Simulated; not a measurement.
Zincblende LuBi at its r2SCAN geometry, run in a PAW code at 4 levels of theory. Note: simulated data, non-magnetic, for a generated structure that need not be the stable one.

The LDA input:
```yaml
crystal:
  lattice:
    - [0.0, 3.4623562628, 3.4623562628]
    - [3.4623562628, 0.0, 3.4623562628]
    - [3.4623562628, 3.4623562628, 0.0]
  atoms:
    - { symbol: Lu, position: [0.0, 0.0, 0.0] }
    - { symbol: Bi, position: [0.25, 0.25, 0.25] }
kpoints:
  mp_grid: { grid: [6, 6, 6] }
  band_path:
    path:
      - [0.0, 0.0, 0.0]
      - [-0.5, -0.5, 0.0]
      - [-0.375, -0.375, 0.25]
      - [-0.375, 0.0, 0.375]
      - [0.0, 0.0, 0.5]
      - [-0.5, -0.25, 0.25]
      - [0.0, 0.5, 0.5]
    npoints: 1
hamiltonian:
  xc: lda
scf:
  occupations: { method: fixed }
  n_extra_bands: 4
output:
  forces: true
  stress: true
  eigenvalues: true
```

Main results, then, where recorded, the levels near the gap in eV from the Fermi energy (columns number the bands from 0), one row a point of the path (Γ, X, U, K, L, W, X):
```
Crystal: 2 atoms, lattice volume = 83.013 Å³
Symmetry: 24 space group operations
Space group: F-43m (ITA 216)
```
```
Basis set: ecut = 420 eV, 1639 PW (Γ)
k-points: 16 of 216 (time reversal used)
SCF 1 converged in 6 iterations: F = -26579.222201 eV  dr2 = 9.35e-8
Free energy (F): -26579.222201 eV
Fermi energy:    6.781945 eV
--- Stress (GPa, compression-positive) ---
       -2.103432       0.000000       0.000000
        0.000000      -2.103432       0.000000
        0.000000       0.000000      -2.103432
  P = ⅓ Tr σ = -2.1034 GPa (-21.034 kbar)
```
```tsv
band_16	band_17	band_18	band_19	band_20	band_21	band_22
-4.871	-0.379	-0.379	-0.379	1.688	2.960	2.960
-4.882	-2.326	0.000	0.000	1.433	2.255	3.420
-4.882	-1.975	-0.894	-0.038	1.677	2.900	3.086
-4.882	-1.975	-0.894	-0.038	1.677	2.900	3.086
-4.881	-2.192	-0.186	-0.186	2.522	3.166	3.166
-4.883	-1.769	-1.158	-0.154	1.659	2.968	3.119
-4.882	-2.326	0.000	0.000	1.433	2.255	3.420
```

The LDA gap is direct at X: 1.43 eV.

Task: Another run on the same cell gave
```
Basis set: ecut = 500 eV, 2085 PW (Γ)
k-points: 16 of 216 (time reversal used)
SCF 1 converged in 7 iterations: F = -27155.671587 eV  dr2 = 3.59e-9
Free energy (F): -27155.671587 eV
Fermi energy:    6.830676 eV
--- Stress (GPa, compression-positive) ---
       -0.018830       0.000000       0.000000
        0.000000      -0.018830       0.000000
        0.000000       0.000000      -0.018830
  P = ⅓ Tr σ = -0.0188 GPa (-0.188 kbar)
```
```tsv
band_16	band_17	band_18	band_19	band_20	band_21	band_22
-4.768	-0.328	-0.328	-0.328	2.429	3.502	3.502
-4.775	-2.227	0.000	0.000	1.814	2.854	4.041
-4.776	-1.858	-0.860	-0.017	2.086	3.411	3.616
-4.776	-1.858	-0.860	-0.017	2.086	3.411	3.616
-4.779	-2.119	-0.131	-0.131	3.087	3.707	3.707
-4.776	-1.622	-1.129	-0.147	2.054	3.434	3.736
-4.775	-2.227	0.000	0.000	1.814	2.854	4.041
```
Which level of theory and mesh gave it?

Result: It is r2SCAN, on 6×6×6; the blocks that differ from the first input, but for the band path:
```yaml
hamiltonian:
  xc: r2scan
```
With r2SCAN the gap is 1.81 eV and direct, at X. The mean stress is close to zero (-0.02 GPa).

HSE06. Against the first input these blocks differ (the band path and keys that only write files left aside):
```yaml
kpoints:
  mp_grid: { grid: [4, 4, 4] }
hamiltonian:
  xc: hse06
```

```
Basis set: ecut = 420 eV, 1639 PW (Γ)
k-points: 8 of 64 (time reversal used)
SCF 1 stopped early in 4 iterations: F = -27129.483119 eV  dr2 = 2.72e-5
Exchange kernel: α = 0.2500, screened, ω = 0.2079 Å⁻¹, Wigner–Seitz truncation, v(0) = 1043.3414 eV·Å³, q-mesh 4×4×4
SCF 2 stopped early in 8 iterations: F = -27133.390011 eV  dr2 = 1.55e-6
hybrid outer 1: dexx = +1.967e-2 eV, tail = 4.45e-4 eV
SCF 3 converged in 4 iterations: F = -27133.389012 eV  dr2 = 2.67e-9
hybrid outer 2: dexx = +2.257e-6 eV, tail = 1.10e-7 eV, Δε = 6.39e-3 eV
SCF 4 converged in 2 iterations: F = -27133.389012 eV  dr2 = 9.22e-10
hybrid outer 3: dexx = +2.650e-9 eV, tail = 2.82e-9 eV, Δε = 1.41e-4 eV, ΔF = 1.85e-17 eV/Å
Free energy (F): -27133.389012 eV
Fermi energy:    6.628289 eV
--- Stress (GPa, compression-positive) ---
        0.582672       0.000000       0.000000
        0.000000       0.582672       0.000000
        0.000000       0.000000       0.582672
  P = ⅓ Tr σ = 0.5827 GPa (5.827 kbar)
```
```tsv
band_16	band_17	band_18	band_19	band_20	band_21	band_22
-7.500	-0.297	-0.297	-0.297	2.543	4.067	4.067
-7.523	-2.414	0.000	0.000	2.138	3.183	4.668
-7.522	-2.017	-0.928	-0.001	2.454	3.847	4.176
-7.522	-2.017	-0.928	-0.001	2.454	3.847	4.176
-7.516	-2.307	-0.093	-0.093	3.442	4.248	4.248
-7.523	-1.772	-1.200	-0.164	2.446	3.948	4.274
-7.523	-2.414	0.000	0.000	2.138	3.183	4.668
```

With HSE06 the gap is 2.14 eV and direct, at X. At this geometry HSE06 finds +0.6 GPa, compression counted positive: its own equilibrium volume is larger. (The program warns that its thresholds are loose for a hybrid's stress.)

Task: Another run on the same cell gave
```
Basis set: ecut = 420 eV, 1639 PW (Γ)
k-points: 8 of 64 (time reversal used)
SCF 1 stopped early in 6 iterations: F = -27188.464319 eV  dr2 = 1.24e-5
SCF 2 stopped early in 7 iterations: F = -27147.240024 eV  dr2 = 1.89e-6
hybrid outer 1: dexx = +1.962e-2 eV, tail = 4.35e-4 eV
SCF 3 converged in 4 iterations: F = -27147.239039 eV  dr2 = 3.14e-8
hybrid outer 2: dexx = +2.456e-6 eV, tail = 1.78e-7 eV, Δε = 5.58e-3 eV
Free energy (F): -27147.239039 eV
Fermi energy:    6.995985 eV
```
```tsv
band_32	band_33	band_34	band_35	band_36	band_37	band_38	band_39	band_40	band_41	band_42	band_43	band_44	band_45
-7.113	-7.113	-1.826	-1.826	-0.255	-0.255	-0.255	-0.255	2.186	2.186	3.695	3.695	3.695	3.695
-7.128	-7.128	-3.040	-3.040	-0.810	-0.810	0.000	0.000	1.758	1.758	2.814	2.814	4.225	4.225
-7.128	-7.126	-2.893	-2.555	-1.533	-1.189	-0.334	-0.229	2.047	2.085	3.347	3.584	3.738	3.893
-7.128	-7.126	-2.893	-2.555	-1.533	-1.189	-0.334	-0.229	2.047	2.085	3.347	3.584	3.738	3.893
-7.123	-7.123	-2.918	-2.918	-0.998	-0.998	-0.021	-0.021	3.043	3.043	3.797	3.797	3.957	3.957
-7.128	-7.126	-2.816	-2.305	-1.805	-1.236	-0.598	-0.332	2.018	2.072	3.429	3.738	3.859	3.908
-7.128	-7.128	-3.040	-3.040	-0.810	-0.810	0.000	0.000	1.758	1.758	2.814	2.814	4.225	4.225
```
Which level of theory and mesh gave it?

Result: It is HSE06+SOC, judged by the exchange loop and the size of the gap (a near hybrid could fit too), on 4×4×4; the blocks that differ from the first input, but for the band path:
```yaml
kpoints:
  mp_grid: { grid: [4, 4, 4] }
hamiltonian:
  xc: hse06
scf:
  occupations: { method: fixed }
  n_extra_bands: 8
magnetization:
  noncollinear: true
  spin_orbit: true
output:
  eigenvalues: true
```
With HSE06+SOC the gap is 1.76 eV and direct, at X.

The hybrids run on coarser meshes, which limits their stresses and small splittings of levels.

Totals of different functionals, or with and without spin-orbit coupling, can't be compared.

Only the levels marked +SOC include spin-orbit coupling.

The meshes of the hybrids are coarse, so their gaps aren't converged to the digits shown.

Time and hardware: 7 timed runs behind this (inputs of 2 atoms) took 2.6 s to 4.3 min of wall time each (median 12 s), on 2 threads of Arm Neoverse V2. For example: LDA single point, 2.6 s; r2SCAN single point, 5.4 s; r2SCAN relaxation, 14 s; HSE06 single point, 50 s. Launch command: `dft run input.yaml --threads 2 --pin off --max-ram 2211MiB --backend cpu --events-out ev --progress --plain --runs-dir out`. Each time covers all that its run computed. The hosts were shared, so the times are rough. The program was a development build.
